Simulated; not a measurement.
**Relaxing TeP₂**

Theory: DFT PBE, scalar-relativistic, plane waves, PAW.

The start puts TeP₂ on the quartz structure type (P3_221, No. 154), with Te in place of Si, P in place of O, at a guessed volume.

The final relaxation ran on this input, with the default PAW datasets:

```yaml
crystal:
  lattice:
    - [8.0707613105, 0.0, 0.0]
    - [-4.0353806552, 6.9894843228, 0.0]
    - [0.0, 0.0, 5.26560642]
  atoms:
    - { symbol: Te, position: [0.3584665514, 0.0, 0.6666666667] }
    - { symbol: Te, position: [0.0, 0.3584665514, 0.3333333333] }
    - { symbol: Te, position: [0.6415334486, 0.6415334486, 0.0] }
    - { symbol: P, position: [0.2867384148, 0.1352867596, 0.0572332048] }
    - { symbol: P, position: [0.8647132404, 0.1514516552, 0.7238998715] }
    - { symbol: P, position: [0.8485483448, 0.7132615852, 0.3905665381] }
    - { symbol: P, position: [0.1352867596, 0.2867384148, 0.9427667952] }
    - { symbol: P, position: [0.1514516552, 0.8647132404, 0.2761001285] }
    - { symbol: P, position: [0.7132615852, 0.8485483448, 0.6094334619] }
basis:
  ecutwfc: 420
kpoints:
  mp_grid: { grid: [6, 6, 6] }
hamiltonian:
  xc: pbe
scf:
  occupations: { method: gaussian, width: 0.02 }
output:
  forces: true
  stress: true
  eigenvalues: true
  write_density: true
  write_potential: true
  elf: true
  volumetric_format: npy
relax:
  adjacent_minimum: "off"
  f_tol: 0.01
  max_steps: 80
  cell: { stress_tol: 0.05 }
```

Launched as:

```bash
dft run input.yaml --threads 1 --pin off --max-ram 2560MiB --backend cpu --events-out ev --progress --plain --runs-dir out
```

Time: 7.7 min on 1 thread of Intel(R) Xeon(R) Platinum 8259CL CPU @ 2.50GHz (Skylake/Cascade Lake), on a shared host, peak memory 0.76 GiB.

End of the output:

```
SCF converged after 6 iterations
Free energy (F): -25471.730950 eV
Harris-Foulkes:  -25471.730950 eV  (|F-HF|=1.38e-10)
Internal energy: -25471.730950 eV  (E = F + TS)
E sigma→0 (E₀):  -25471.730950 eV
Fermi energy:    4.042632 eV
--- Per-component energies (eV) ---
  E_band       = -1075.088586
  E_kinetic    = 953.800822
  E_local      = -6225.680661  (includes V_loc(G=0)·N_el)
  E_nonlocal   = -727.316397
  E_hartree    = 3388.343845
  E_xc         = -735.059913
  E_vxc        = -667.538455  (∫ρ·V_xc dr)
  E_paw        = -17402.901067  (= ΣΔE_a)
  E_vpaw       = -1185.041641  (= ΣTr[D̂ρ^β])
  E_aug_tail   = -0.000505  (compensation charges beyond the density's cutoff)
  E_ewald      = -4722.917074
  E_smearing   =  0.000000  (= −TS)
  E_closure    = 0.000000  (closes the sum)
  Σ components = -25471.730950   (vs F -25471.730950, Δ=0.00e0)
--- Forces (eV/Å), atoms counted from 1 ---
  atom   1  Te     0.00069471     0.00000000     0.00000000
  atom   2  Te    -0.00034736     0.00060164     0.00000000
  atom   3  Te    -0.00034736    -0.00060164     0.00000000
  atom   4  P      0.00018845     0.00293727     0.00036639
  atom   5  P     -0.00263797    -0.00130543     0.00036639
  atom   6  P      0.00244953    -0.00163183     0.00036639
  atom   7  P      0.00244953     0.00163183    -0.00036639
  atom   8  P      0.00018845    -0.00293727    -0.00036639
  atom   9  P     -0.00263797     0.00130543    -0.00036639
  max |Σ_I F_I| component: 3.56e-17 eV/Å
--- Stress (GPa, compression-positive) ---
        0.017236       0.000000       0.000000
        0.000000       0.017236       0.000000
        0.000000       0.000000       0.011976
  P = ⅓ Tr σ = 0.0155 GPa (0.155 kbar)
--- Relaxed structure (5 steps of the walk, 5 accepted, 1 SCFs on fresh bases) ---
  F+E_penalty+E_count = -25471.73095025 eV   max|allowed force component| = 2.937e-3 eV/Å   (the final SCF, on the basis selected at the relaxed cell)
  cell:  # Å, volume = 308.6461 Å³
    - [8.211949, 0.000000, 0.000000]
    - [-4.105974, 7.111756, 0.000000]
    - [0.000000, 0.000000, 5.284911]
  atoms:
    - { symbol: Te, position: [0.351633, 0.000000, 0.666667] }
    - { symbol: Te, position: [0.000000, 0.351633, 0.333333] }
    - { symbol: Te, position: [0.648367, 0.648367, 0.000000] }
    - { symbol: P, position: [0.280956, 0.131954, 0.056201] }
    - { symbol: P, position: [0.868046, 0.149002, 0.722868] }
    - { symbol: P, position: [0.850998, 0.719044, 0.389535] }
    - { symbol: P, position: [0.131954, 0.280956, 0.943799] }
    - { symbol: P, position: [0.149002, 0.868046, 0.277132] }
    - { symbol: P, position: [0.719044, 0.850998, 0.610465] }
```

Total energies depend on the potentials used, so only differences within one code and one set of settings carry meaning.

The result has space group P3_221 (No. 154). Te is coordinated by 2 P at 2.53 Å; P is coordinated by 2 P at 2.20–2.21 Å and 1 Te at 2.53 Å.

Against the elements it lies at 0.243 eV/atom. Formation energies are uncorrected and refer to the elements' standard structures at the same level.

No dispersion correction is applied, so the spacing between layers, chains or molecules is poorly fixed, and with it the volume and density. Spin–orbit coupling is left out.

Symmetry constrained the relaxation, so the result can be a saddle point.